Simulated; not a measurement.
Method: DFT PBE, scalar-relativistic, plane waves, PAW, and for the lanthanide a 4f-in-core norm-conserving potential. Settings: cutoff 690 eV, Γ-centred meshes spaced at most about 0.3 Å⁻¹, and about 0.25 Å⁻¹ or finer for metals (2π included), Gaussian smearing. No spin polarisation in the final relaxations.

These are static total energies at zero pressure.

Compare these two cells of SmBAs2, each relaxed at this level.

1.

```yaml
crystal:
  lattice:
    - [4.39013, 0.00000, 0.00000]
    - [-2.19507, 3.80197, 0.00000]
    - [0.00000, 0.00000, 5.47724]
  atoms:
    - { symbol: Sm, position: [0.00000, 0.00000, 0.00000] }
    - { symbol: B, position: [0.33333, 0.66667, 0.50000] }
    - { symbol: As, position: [0.66667, 0.33333, 0.71958] }
    - { symbol: As, position: [0.66667, 0.33333, 0.28042] }
```

2.

```yaml
crystal:
  lattice:
    - [5.55738, 0.00000, 0.00000]
    - [0.00000, 5.55738, 0.00000]
    - [0.00000, 0.00000, 5.15514]
  atoms:
    - { symbol: Sm, position: [0.00000, 0.00000, 0.50000] }
    - { symbol: B, position: [0.00000, 0.00000, 0.00000] }
    - { symbol: As, position: [0.00000, 0.50000, 0.50000] }
    - { symbol: As, position: [0.50000, 0.00000, 0.50000] }
```

Task: Which would you expect to be lower, and how large is the difference?

Result: Cell 1 is lower, by 0.95 eV/atom. Cell 1 has space group P-6m2 (No. 187), 22.9 Å³/atom and no gap on its mesh; cell 2 has space group P4/mmm (No. 123), 39.8 Å³/atom and no gap. Counting As or B atoms around Sm (for each partner element, those within 1.25 times its shortest distance or 1.15 times the sum of covalent radii, where it is the nearest in units of that sum or under 1.3), cell 1 and cell 2 both have Sm 6. Cell 1 holds As–As pairs (shortest 2.41 Å); in cell 2 the shortest As–As distance is 3.93 Å. The denser one is the lower, and pressure would at first widen the difference. Even the lower one lies +0.41 eV/atom against the reference forms of the elements (uncorrected), so neither is stable at this level. Both come from invented guesses. A third cell relaxed alike, in P4/mmm, lies 0.42 eV/atom below the lower of the two.

Cells relaxed within their symmetry can be saddle points.

The lanthanide is trivalent by construction, without f bands, f moments or other valences.

Run times: 3 of the runs behind this (PBE cell relaxation; inputs of 4 atoms) needed 2 to 4.4 min of wall time each, on one thread of Arm Neoverse V1. Launch command: `dft run input.yaml --threads 1 --pin off --max-ram 2560MiB --backend cpu --events-out ev --progress --plain --runs-dir out`. The hosts were shared, so the times are rough. The program was a development build.
